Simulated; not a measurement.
Elements on the sites of an ideal rock salt lattice, at a guessed lattice constant:

```
CELL_PARAMETERS angstrom
-4.42450 4.42450 0.00000
-4.42450 0.00000 4.42450
0.00000 4.42450 4.42450
ATOMIC_POSITIONS crystal
N 0.75000 0.75000 0.75000
N 0.25000 0.75000 0.75000
N 0.75000 0.25000 0.75000
N 0.75000 0.75000 0.25000
N 0.25000 0.25000 0.75000
N 0.25000 0.75000 0.25000
N 0.75000 0.25000 0.25000
N 0.25000 0.25000 0.25000
Al 0.50000 0.00000 0.00000
Al 0.00000 0.00000 0.50000
Zr 0.50000 0.50000 0.00000
Zr 0.50000 0.00000 0.50000
Zr 0.00000 0.50000 0.50000
Zr 0.50000 0.50000 0.50000
Hf 0.00000 0.00000 0.00000
Hf 0.00000 0.50000 0.00000
```

Cell and atoms were relaxed without symmetry on coarser meshes and computed once more. Level of theory: DFT PBE, scalar-relativistic, plane waves, PAW.

Settings: cutoff 420 eV, Γ-centred mesh 7×7×7 on the computed 16-atom cell, Gaussian smearing of 0.10 eV; no spin polarisation.

The relaxation ran on 3×3×3 k points with a smearing of 0.1 eV, from sites shaken by 0.02 Å.

Task: What does the relaxation give?

Result: A volume of 11.24 Å³/atom and no gap on the mesh. It lies 1.44 eV/atom below the elements' standard states (static lattices, no corrections for gases). The atoms leave their sites by 0.10 Å (root mean square) and 0.17 Å at most, and the cell stretches by up to 0.9 % at fixed volume.

```
CELL_PARAMETERS angstrom
-4.47309 4.49274 0.03465
-4.50762 0.00012 4.50764
-0.03455 4.49284 4.47321
ATOMIC_POSITIONS crystal
N 0.75235 0.77291 0.75134
N 0.23415 0.76084 0.74045
N 0.75235 0.21970 0.75133
N 0.74148 0.76083 0.23315
N 0.25984 0.23517 0.76613
N 0.24894 0.77631 0.24794
N 0.76715 0.23517 0.25880
N 0.24894 0.22309 0.24794
Al 0.50065 0.99800 0.99961
Al 0.00066 0.99798 0.49964
Zr 0.50065 0.49800 0.99964
Zr 0.50065 0.99801 0.49962
Zr 0.00066 0.49799 0.49964
Zr 0.50065 0.49801 0.49963
Hf 0.00064 0.99800 0.99963
Hf 0.00065 0.49800 0.99964
```

The final mesh leaves forces up to 0.06 eV/Å and stresses up to 0.5 GPa: the relaxation ran on a coarser mesh, so the cell's shape, its bonds and its energy belong partly to that mesh.

Spin-orbit coupling is left out, which matters for the bands of heavy elements.

Cost: 2 runs of about 8.6 core-minutes in all (earlier runs that led there not counted), on Intel Xeon Platinum 8259CL (Skylake/Cascade Lake) (shared hosts).